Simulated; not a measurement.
**Notes on YbSi₂Ni₂**

```yaml
crystal:
  lattice:
    - [-0.01758, 3.95460, 0.02123]
    - [3.97818, -0.01758, -0.00551]
    - [1.98690, 1.94308, -4.59031]
  atoms:
    - { symbol: Yb, position: [0.01538, 0.03627, 0.00417] }
    - { symbol: Ni, position: [0.75839, 0.23342, 0.49889] }
    - { symbol: Ni, position: [0.23956, 0.73342, 0.53166] }
    - { symbol: Si, position: [0.40352, 0.41068, 0.29162] }
    - { symbol: Si, position: [0.64600, 0.63260, 0.72836] }
```

Single point with PBE, collinear spin. Cutoff 420 eV, PAW datasets, 5×5×4 (shifted by 0.5, 0.5, 0.5 steps) k mesh, fermi-dirac filling (width 0.1 eV).

The state carries no moments; the state need not be the lowest.

Forces: The largest is on Si4: 3.78 eV/Å, components (-2.00, -2.24, 2.30). It makes 136° with the line to a nearest neighbour, Ni2 at 2.06 Å, pointing away from it.
Electronic structure: It is a metal, with about 4.1 states/eV a cell as the mean within 0.25 eV of the Fermi level, mostly Yb f (35 %), Ni d (26 %) and Si p (19 %).
Charges: Bader charges in e: Yb +1.42, Si +0.08 to +0.23, Ni -0.87. In the mean Yb gives up most and Ni takes most.
Stress: The pressure is 11.7 GPa (compression positive), so with the atoms held at these fractions the cell would first expand; the forces are large, so a full relaxation may end otherwise. The principal stresses 7.7, 10.7, 16.8 GPa differ, so its shape would change too.
Formation energy: -0.56 eV an atom against the elements' usual phases (free molecules for gases, crystals otherwise, with no correction for O₂ or N₂), so it is bound against them; other compounds may still compete. Relaxing would lower it.

Origin: a cell with some sites substituted, so it need not be a known compound. Caveats: the input typed no starting moments; the k mesh is coarse if the cell is a metal; atoms or cell far from equilibrium; f levels without a U or exact exchange are poorly placed.

The run behind this (5 atoms in its input) took 90 s on one thread (processor not recorded). The program was a development build.
